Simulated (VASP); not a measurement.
# TiO₂: electric field gradients, by functional and GGA

TiO₂, P4_2/mnm (no. 136), 6 atoms in the cell.

| Functional | GGA | LASPH | Vzz of O (V/Å²) | Vzz of Ti (V/Å²) |
|---|---|---|---|---|
| LDA | CA | .TRUE. | 20.30 | -19.36 |
| PBE | PE | .TRUE. | 23.03 | -19.84 |
| PBEsol | PS | .TRUE. | 21.90 | -19.02 |
| RPBE | RP | .TRUE. | 24.72 | -20.07 |
| r2SCAN | default | .TRUE. | -25.82 | -21.14 |
| SCAN | default | .TRUE. | -25.05 | -20.47 |
| TPSS | default | .TRUE. | 20.86 | -20.35 |
| PBE | PE | .FALSE. | 22.78 | -19.83 |

Limits: rows 2, 3, 4, 5, 6, 7, 8: where the asymmetry is near 1, two components of opposite sign are almost equal, so the sign of Vzz can flip with a small change.

## Input of the first row

INCAR:
```
SYSTEM = TiO2
GGA      = CA             ! functional
PREC     = Accurate       ! precision mode
ENCUT    = 600            ! plane-wave cutoff, eV
EDIFF    = 1E-7           ! SCF threshold, eV
LREAL    = .FALSE.        ! projectors in reciprocal space
LASPH    = .TRUE.         ! aspherical terms in the spheres
ALGO     = Normal         ! electronic algorithm
NELM     = 120            ! most SCF steps
LWAVE    = .FALSE.        ! write WAVECAR
LCHARG   = .FALSE.        ! write CHGCAR
ISMEAR   = 0              ! smearing method
SIGMA    = 0.02           ! smearing width, eV
KPAR     = 4            
LEFG     = .TRUE.       
QUAD_EFG = 302 -25.58    
```

KPOINTS:
```
k-points
0
Gamma
  5 5 8
```

POSCAR:
```
TiO2
1.0
    4.5998373239      0.0000000000      0.0000000000
    0.0000000000      4.5998373239      0.0000000000
    0.0000000000      0.0000000000      2.9592135600
Ti O
2 4
Direct
    0.0000000000      0.0000000000      0.5000000000
    0.5000000000      0.5000000000      0.0000000000
    0.3043213200      0.3043213200      0.5000000000
    0.1956786800      0.8043213200      0.0000000000
    0.8043213200      0.1956786800      0.0000000000
    0.6956786800      0.6956786800      0.5000000000
```

Commands:
```
cat potpaw_LDA.64/Ti_sv/POTCAR potpaw_LDA.64/O/POTCAR > POTCAR
mpirun -np 4 vasp_std > vasp.out
```

Changes of the last row against the first:
```
- GGA = CA
- LASPH = True
+ GGA = PE
+ LASPH = False
- cat potpaw_LDA.64/Ti_sv/POTCAR potpaw_LDA.64/O/POTCAR > POTCAR
+ cat potpaw_PBE.64/Ti_sv/POTCAR potpaw_PBE.64/O/POTCAR > POTCAR
```

VASP 6.6.1 took 18 s on 4 cores (Intel Xeon Platinum 8559C (Emerald Rapids)), a shared host.
